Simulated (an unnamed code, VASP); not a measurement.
# SiGe2 in two plane-wave programs, part 2 of 2

Aim: how closely do two programs agree when they are given the same cell, functional and k mesh? The cell is generated by rule, not measured, and may not be a known phase. The cell is taken from a series of runs on this material, whose earlier steps may have relaxed, scaled, displaced or heated it; both programs get it as it stands.

VASP 6.6.1 and the unnamed code.

So far. Step 2 (VASP: single point, r2SCAN): The run ends at a pressure of -0.22 GPa, with forces up to 0.62 eV/Å.

The structure was built from a prototype and need not be the compound's stable phase.

## 3. The unnamed code: single point, r2SCAN

Level of this step: the unnamed code beside VASP: Kohn-Sham DFT, plane waves, r2SCAN (unnamed code).

The unnamed code runs on its default PAW (the set named soft_2) files.

The same cell, functional, mesh and smearing now go to the unnamed code, which takes its cutoff from its data sets.

input.yaml

```yaml
crystal:
  lattice:
    - [5.2880224348, 5.2880224348, 0.0]
    - [5.2880224348, 0.0, 5.2880224348]
    - [5.2880224348, 0.0, -5.2880224348]
  atoms:
    - { symbol: Si, position: [0.0100173855, 0.4949913072, 0.4949913072] }
    - { symbol: Si, position: [-0.0100173855, 0.0050086928, 1.0050086928] }
    - { symbol: Si, position: [0.4899826145, 0.2550086928, 0.7550086928] }
    - { symbol: Si, position: [0.5100173855, 0.7449913072, 0.2449913072] }
    - { symbol: Ge, position: [0.260090718, 0.1119843902, 0.869954641] }
    - { symbol: Ge, position: [0.239909282, 0.6380156098, 0.380045359] }
    - { symbol: Ge, position: [0.760090718, 0.119954641, 0.8619843902] }
    - { symbol: Ge, position: [0.739909282, 0.630045359, 0.3880156098] }
    - { symbol: Ge, position: [0.260090718, 0.6279248918, 0.869954641] }
    - { symbol: Ge, position: [0.239909282, 0.1220751082, 0.380045359] }
    - { symbol: Ge, position: [0.760090718, 0.119954641, 0.3779248918] }
    - { symbol: Ge, position: [0.739909282, 0.630045359, 0.8720751082] }
kpoints:
  mp_grid: { grid: [8, 8, 8] }
hamiltonian:
  xc: r2scan
scf:
  occupations: { method: methfessel_paxton, width: 0.2 }
output:
  forces: true
  stress: true
  eigenvalues: true
```

On the command line:

```bash
$ dft run input.yaml --threads 8 --pin off --max-ram 14336MiB --backend cpu --events-out ev --progress --plain --runs-dir out
```

Numbers of over 12 decimals in the logs are rounded to 6 here.

The log of the run:

```text
Engine: dft, aarch64-unknown-linux-gnu
Pseudopotentials: kind: paw
Pseudopotential: Si, paw, valence charge 4, recommended cutoff 500 eV (meta_gga), Si.paw
Pseudopotential: Ge, paw, valence charge 14, recommended cutoff 500 eV (meta_gga), Ge.paw
Functional definition: r2SCAN
  parameter k0 = 0.174
  parameter k1 = 0.065
  parameter a1 = 4.9479
  exchange = r2scan_x(k0 = k0, k1 = k1, a1 = a1)
  correlation = r2scan_c
Crystal: 12 atoms, lattice volume = 295.740 Å³
Basis set: ecut = 500 eV, 7583 PW (Γ), exchange–correlation on 240×240×240 points (64 copies of the dense FFT grid, shifted against one another)
Bands: 77, of which v1, the nominal top of the filled ones, is band 64 counted from 1 (63 counted from 0)
Symmetry: 16 space group operations
Space group: I41/amd (ITA 141), of the structure as read, at distance tolerance 6.7e-5 Å
k-points: 59 of 512
Non-local potential: Si, projectors of the file, l = 0: 2, l = 1: 2, l = 2: 2
Non-local potential: Ge, projectors of the file, l = 0: 2, l = 1: 2, l = 2: 3, l = 3: 1
PAW form: soft (Blöchl's): semilocal exchange-correlation on the pseudo side does not see the compensation charge
PAW frozen core: Si, regenerated for the run's functional (the file was generated under x = pbe(κ = 0.804, μ = 0.219515), c = pbe(β = 0.066725))
PAW frozen core: Ge, regenerated for the run's functional (the file was generated under x = pbe(κ = 0.804, μ = 0.219515), c = pbe(β = 0.066725))
PAW one-centre angular grid: Si, 302 points (default); XC on 160 Gauss nodes
PAW one-centre angular grid: Ge, 590 points (default); XC on 160 Gauss nodes
Initial density: superposition of atomic densities (neutral atoms: chi_scale 0, normalization atom), corrected by the library's trained network
Initial wavefunctions: pseudopotential atomic-orbital guess
Functional: x = r2scan, c = r2scan; τ floored in thin density (d = 2e-4 eV/Å³)
SCF iter   1: F=—  HF=-36967.120978 eV  |F-HF|=—  |Δ(HF+E_count)|=         —  Δρ=7.83e-3  dr2=1.76e-1  dr2_τ=3.00e-2  ethr=1.77e-3  ⟨swp⟩=6.7  Hψ=17373  notcnv=0
preconditioner: auto → Kerker (q_TF=auto, 2.373 Å⁻¹)  [metal: Δε(μ)=0.014 eV  Ē_g=7.427 eV  σ=0.200 eV  W_gap=0.06  n_scr=58 (ndim 8)  ℏωp=15.0 eV  f_vac=0.000  D(μ)=6.96/eV (n_scr^D=58)]
SCF iter   2: F=—  HF=-36967.180203 eV  |F-HF|=—  |Δ(HF+E_count)|=   5.92e-2  S|Δr|=    0.00e0  Δρ=4.01e-3  dr2=6.01e-2  dr2_τ=2.00e-4  ethr=1.37e-4  ⟨swp⟩=2.0  Hψ=9032  notcnv=0  defer=2
SCF iter   3: F=—  HF=-36967.172144 eV  |F-HF|=—  |Δ(HF+E_count)|=   8.06e-3  S|Δr|=    0.00e0  Δρ=2.11e-3  dr2=1.64e-2  dr2_τ=1.17e-4  ethr=4.70e-5  ⟨swp⟩=2.3  Hψ=5748  notcnv=0  defer=2
SCF iter   4: F=—  HF=-36967.169583 eV  |F-HF|=—  |Δ(HF+E_count)|=   2.56e-3  S|Δr|=    0.00e0  Δρ=3.36e-4  dr2=5.75e-4  dr2_τ=3.30e-6  ethr=1.28e-5  ⟨swp⟩=2.0  Hψ=5780  notcnv=0  defer=2
SCF iter   5: F=—  HF=-36967.169812 eV  |F-HF|=—  |Δ(HF+E_count)|=   2.29e-4  S|Δr|=    0.00e0  Δρ=1.23e-4  dr2=1.20e-4  dr2_τ=3.84e-7  ethr=4.50e-7  ⟨swp⟩=2.0  Hψ=5916  notcnv=0  defer=2
SCF iter   6: F=—  HF=-36967.169865 eV  |F-HF|=—  |Δ(HF+E_count)|=   5.21e-5  S|Δr|=    0.00e0  Δρ=3.15e-5  dr2=8.99e-6  dr2_τ=7.11e-8  ethr=9.39e-8  ⟨swp⟩=3.0  Hψ=9126  notcnv=0  defer=2
SCF iter   7: F=—  HF=-36967.169838 eV  |F-HF|=—  |Δ(HF+E_count)|=   2.70e-5  S|Δr|=    0.00e0  Δρ=1.44e-5  dr2=1.08e-6  dr2_τ=4.06e-9  ethr=7.02e-9  ⟨swp⟩=2.0  Hψ=5878  notcnv=0  defer=20
SCF iter   8: F=-36967.169838 eV  HF=-36967.169838 eV  |F-HF|=6.98e-9  |Δ(HF+E_count)|=   6.79e-7  S|Δr|=    0.00e0  Δρ=3.25e-6  dr2=7.58e-8  dr2_τ=3.57e-10  ethr=7.81e-11  ⟨swp⟩=9.8  Hψ=21505  notcnv=0
SCF 1 converged in 8 iterations: F = -36967.169838 eV  dr2 = 7.58e-8
  greatest PAW one-centre occupation: 0.998 electrons in one spin orbital (limit 2), on the Ge atom at site 5 (counted from 0), in its partial waves of l = 2
SCF converged after 8 iterations
Stability not checked: this state was not tested for a lower state beside it, because cold or Methfessel-Paxton smearing, or corrected tetrahedra, fill the levels in a way that the test cannot read (fill_not_monotonic; see scf.lower_state_search)
Free energy (F): -36967.169838 eV
Harris-Foulkes:  -36967.169838 eV  (|F-HF|=6.98e-9)
Internal energy: -36967.164219 eV  (E = F + TS)
E sigma→0 (E₀):  -36967.168433 eV
Entropy (-TS):   -0.005619 eV (-0.468 meV/atom)
Fermi energy:    6.476465 eV
--- Per-component energies (eV) ---
  E_band       = -1492.286357
  E_kinetic    = 1035.923148
  E_local      = -20854.781271  (includes V_loc(G=0)·N_el)
  E_nonlocal   = 3442.221885
  E_hartree    = 9078.165598
  E_xc         = -749.458147
  E_vxc        = -731.005512  (∫ρ·V_xc dr)
  E_paw        = -18331.680175  (= ΣΔE_a)
  E_vpaw       = -2580.606406  (= ΣTr[D̂ρ^β])
  E_aug_tail   = 0.000158  (compensation charges beyond the density's cutoff)
  E_vtau       = 39.645722  (kinetic-family band-sum trace: ∫τ·v_τ [+ j·A + Jᵃ·Aᵃ] dr)
  E_ewald      = -10578.563556
  E_core_change = -8.991858  (= ΣΔE_core)
  E_smearing   = -0.005619  (= −TS)
  E_closure    = -0.000000  (closes the sum)
  Σ components = -36967.169838   (vs F -36967.169838, Δ=0.00e0)
--- Forces (eV/Å), atoms counted from 1 ---
  atom   1  Si    -0.00000000     0.13683530     0.00000000
  atom   2  Si     0.00000000    -0.13683530    -0.00000000
  atom   3  Si     0.00000000    -0.13683530     0.00000000
  atom   4  Si    -0.00000000     0.13683530    -0.00000000
  atom   5  Ge    -0.34130283     0.39153164    -0.34130283
  atom   6  Ge     0.34130283    -0.39153164     0.34130283
  atom   7  Ge    -0.34130283     0.39153164     0.34130283
  atom   8  Ge     0.34130283    -0.39153164    -0.34130283
  atom   9  Ge     0.34130283     0.39153164     0.34130283
  atom  10  Ge    -0.34130283    -0.39153164    -0.34130283
  atom  11  Ge     0.34130283     0.39153164    -0.34130283
  atom  12  Ge    -0.34130283    -0.39153164     0.34130283
  max |Σ_I F_I| component: 1.11e-16 eV/Å
--- Stress (GPa, compression-positive) ---
       -0.069979       0.000000       0.000000
        0.000000      -0.484545       0.000000
        0.000000       0.000000      -0.069979
  P = ⅓ Tr σ = -0.2082 GPa (-2.082 kbar)
--- Band table (eV; the first three rows and the last of 59) ---
  k-point 0: bands = [... 60 lower, 5.7886, 5.9115, 6.6714, 7.4153, 7.4153, 7.4775, 8.0076, 8.0920, ... 9 higher]
  k-point 1: bands = [... 60 lower, 5.7231, 5.8466, 6.9417, 6.9813, 7.2608, 7.4803, 7.9241, 8.0441, ... 9 higher]
  k-point 2: bands = [... 60 lower, 5.5316, 6.0041, 6.3900, 6.4394, 7.0440, 7.4567, 7.5548, 7.6269, ... 9 higher]
  k-point 58: bands = [... 60 lower, 4.8620, 4.8620, 5.9594, 5.9594, 6.6268, 6.6268, 7.0779, 7.0779, ... 9 higher]
```

Wall time 43 s (8 threads of Arm Neoverse N1, shared host); peak memory 3.1 GiB.

Reading the cycles: dr2 is the Hartree energy of the density residual (eV), the measure of convergence; HF is the Harris–Foulkes estimate of the energy, which meets the free energy F at convergence.

The run ends at a pressure of -0.21 GPa, with forces up to 0.62 eV/Å.

## 4. Side by side

Known differences besides the potentials themselves: VASP keeps PBE cores, the unnamed code makes them for the functional; the cutoff is 500 eV in the unnamed code and 550 eV in VASP. Total energies have different zeros and are not compared.

The two programs side by side:

```csv
quantity,unnamed code,VASP,difference
pressure (GPa),-0.21,-0.22,+0.01
```

Forces on 8 of the 12 atoms, those with the largest forces and the largest differences (eV/Å; atoms numbered as in POSCAR):

```csv
atom,"unnamed code x, y, z","VASP x, y, z"
Ge5,"-0.341, 0.392, -0.341","-0.341, 0.391, -0.341"
Ge6,"0.341, -0.392, 0.341","0.341, -0.391, 0.341"
Ge7,"-0.341, 0.392, 0.341","-0.341, 0.391, 0.341"
Ge8,"0.341, -0.392, -0.341","0.341, -0.391, -0.341"
Ge9,"0.341, 0.392, 0.341","0.341, 0.391, 0.341"
Ge10,"-0.341, -0.392, -0.341","-0.341, -0.391, -0.341"
Ge11,"0.341, 0.392, -0.341","0.341, 0.391, -0.341"
Ge12,"-0.341, -0.392, 0.341","-0.341, -0.391, 0.341"
```

The forces differ by 0.5 meV/Å r.m.s., which is 0.2 % of the r.m.s. force of 0.296 eV/Å (both taken over all components).

## 5. What came out

```
r.m.s. force difference (single point, r2SCAN) : 0.16 % of the r.m.s. force
```

The r.m.s. force difference is 0.16 % of the r.m.s. force (single point, r2SCAN), within the 3 % picked in this series as the mark of a large difference. How closely two codes agree says nothing of how well the functional describes the real material.

[Lines on the potential files, build, host, timing and source positions are cut from VASP's logs without a mark.]

[Logs are printed without paths, hosts, clocks, repeated set-up lines and the standing remarks that a program may print on its own settings, such as how far it seeks lower states.]

[Hosts, paths, dates, database ids (printed as entryN), source tags and the programs' standing remarks are cut or masked in the printed files.]

[VASP runs that did not converge can be left out without a line of their own.]
